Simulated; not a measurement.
Stability checks on a candidate for PrCl₃

The cell was found from a structure generator's guess, not taken from experiment.

Level of theory: DFT PBE, scalar-relativistic, plane waves, PAW, and for the lanthanide a 4f-in-core norm-conserving potential. Plane waves to 660 eV, a 6×6×6 mesh through Γ for the 4-atom cell and 0.02 eV Gaussian smearing; no spin polarisation.

```cif
data_structure
_symmetry_space_group_name_H-M 'P 1'
_symmetry_Int_Tables_number 1
_cell_length_a 5.1907
_cell_length_b 5.1907
_cell_length_c 5.1907
_cell_angle_alpha 79.013
_cell_angle_beta 79.013
_cell_angle_gamma 79.013
_cell_volume 133.03
loop_
_atom_site_label
_atom_site_type_symbol
_atom_site_fract_x
_atom_site_fract_y
_atom_site_fract_z
_atom_site_occupancy
Pr1 Pr 0.00000 0.00000 0.00000 1
Cl1 Cl 0.50000 0.15398 0.84602 1
Cl2 Cl 0.84602 0.50000 0.15398 1
Cl3 Cl 0.15398 0.84602 0.50000 1
```

Energies over the elements count from the elements' standard structures at the same level (Cl₂ as a molecule), with no fitted energy shifts.

Problem. These tests were run: energy against the elements; phonons at Γ; elastic tensor. What do they show?

Solution.

| test | result |
| --- | --- |
| energy against the elements | −2.249 eV/atom |
| phonons at Γ | lowest optical mode 76 cm⁻¹ |
| elastic tensor | least eigenvalue 4 GPa |

It fails none of these tests. Other phases of the system weren't compared here, so this isn't yet thermodynamic stability. Phonons away from Γ weren't computed.

The run for the phonons used a 6×6×6 k mesh. The run for the elastic tensor used a 6×6×6 k mesh.

The lanthanide is trivalent by construction, without f bands, f moments or other valences. The reference runs of the other elements, and any phases without the lanthanide, used 420 eV, which shifts energies against them by under 10 meV/atom. The lanthanide's reference is the lowest of its hcp, dhcp and fcc cells.

Wall time of the runs, where recorded: PBE single point (4 atoms), 6.3 s; PBE cell relaxation (2 runs, 4 atoms), 64 to 98 s each; PBE phonon run, 21 min; PBE elastic-constant run (4 atoms), 28 min. They ran on one thread of Intel Xeon at 2.5 GHz (Skylake/Cascade Lake). Launch command: `dft run input.yaml --threads 1 --pin off --max-ram 2560MiB --backend cpu --events-out ev --progress --plain --runs-dir out`. Each time covers all that its run computed. The hosts were shared with other jobs. The program was a development build.
